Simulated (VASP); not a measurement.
A run of VASP 6.6.1 is set up as follows.

Contents of INCAR:

```
PREC = Normal
ENCUT = 520
EDIFF = 1E-4
ISMEAR = 0
SIGMA = 0.15
LREAL = F
LASPH = T
NELM = 60
ALGO = Fast
ISIF = 3
LWAVE = F
LCHARG = F
GGA = PE
IBRION = 2
NSW = 24
EDIFFG = -0.08
```

File KPOINTS:

```
Automatic mesh
0
Gamma
  3 3 3
```

POSCAR

```
Ba2ZrO4
1.0
    5.0014084600      0.0000000000      0.0000000000
    0.0000000000      5.0014084600      0.0000000000
    0.0000000000      0.0000000000      5.1666759700
Ba Zr O
2 1 4
Direct
    0.5000000000      0.0000000000      0.2459687200
    0.0000000000      0.5000000000      0.2459687200
    0.5000000000      0.5000000000      0.0487543100
    0.3196718700      0.3196718700      0.7586389900
    0.6803281300      0.6803281300      0.7586389900
    0.6803281300      0.3196718700      0.7586389900
    0.3196718700      0.6803281300      0.7586389900
```

Potentials or basis: VASP PAW PBE potentials, release 64 (Ba_sv, Zr_sv, O).

Command:

```bash
$ cat potpaw_PBE.64/Ba_sv/POTCAR potpaw_PBE.64/Zr_sv/POTCAR potpaw_PBE.64/O/POTCAR > POTCAR
$ mpirun -np 1 vasp_std > vasp.out
```

Q: Predict the band gap on the k mesh.

A: 1.77 eV, indirect (least direct gap 1.91 eV).

Q: Estimate the relaxed cell.

A: a = 6.214 Å, b = 6.214 Å, c = 3.553 Å, α = 90.00°, β = 90.00°, γ = 90.00°.

Q: What does it give for the space group after relaxing (to 0.05 Å)?

A: P4mm (No. 99).

Q: Predict the relaxed volume.

A: 19.60 Å³/atom.

Stress tensor (GPa, compression positive):
```
-0.26  0.00  0.00
 0.00 -0.26  0.00
 0.00  0.00  0.29
```

Caveat: spin-orbit coupling is left out, which moves the levels of the heavy elements; an odd mesh through Γ misses points on the zone boundary, where band edges often lie.

The PBE cell relaxation behind this (7 atoms in its input) took 2.7 min on one MPI rank of Intel Xeon 6975P-C (Granite Rapids). The host was shared with other jobs, which can slow a run.
